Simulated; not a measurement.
**Sn$_{3}$O$_{2}$: computed properties**

Method: DFT PBE, scalar-relativistic, plane waves, PAW.

Cutoff 420 eV; k points 8×8×2 on the computed 10-atom cell (Γ-centred); Gaussian smearing, width 0.10 eV; no spin polarisation.

The structure is relaxed at this level of theory with its symmetry kept, and needn't be the ground state of this composition.

```
CELL_PARAMETERS angstrom
3.78627 0.00000 0.00000
0.00000 3.78627 0.00000
0.00000 0.00000 14.80722
ATOMIC_POSITIONS crystal
Sn 0.00000 0.50000 0.25362
Sn 0.50000 0.00000 0.09252
Sn 0.50000 0.00000 0.74638
Sn 0.00000 0.50000 0.90748
Sn 0.50000 0.00000 0.43455
Sn 0.00000 0.50000 0.56545
O 0.50000 0.50000 0.17198
O 0.00000 0.00000 0.17198
O 0.50000 0.50000 0.82802
O 0.00000 0.00000 0.82802
```

| Quantity | Value |
| --- | --- |
| Space group | P4/nmm (No. 129) |
| Volume per atom | 21.23 Å³ |
| Formation energy from the elements' standard states (uncorrected) | -0.922 eV/atom |
| Kohn–Sham band gap | none (metal) |
| Density of states at the Fermi level | 2.8 states/eV per cell |
| Orbital (Löwdin) character within 0.5 eV of the Fermi level | Sn 5p 68 %, Sn 5s 18 %, O 2p 11 % |
| Bader charge by site (e) | Sn (2 in the cell) 1.26, Sn (2 in the cell) 1.27, Sn (2 in the cell) -0.01, O (4 in the cell) -1.26 |

The cell holds layers, chains or molecules and no dispersion correction was added, so their binding is poorly described.

The cell was found from a proposed guess, not taken from experiment. Löwdin shares on free-atom orbitals overweight diffuse shells.

Wall time of the runs with 10 atoms in the input, where recorded: PBE cell relaxation (2 runs), 56 to 59 s each; PBE single point, 3.5 min. They ran on one thread of Arm Neoverse V2. Launch command: `dft run input.yaml --threads 1 --pin off --max-ram 2560MiB --backend cpu --events-out ev --progress --plain --runs-dir out`. This isn't a like-for-like benchmark. The hosts were shared, and the program was a development build.
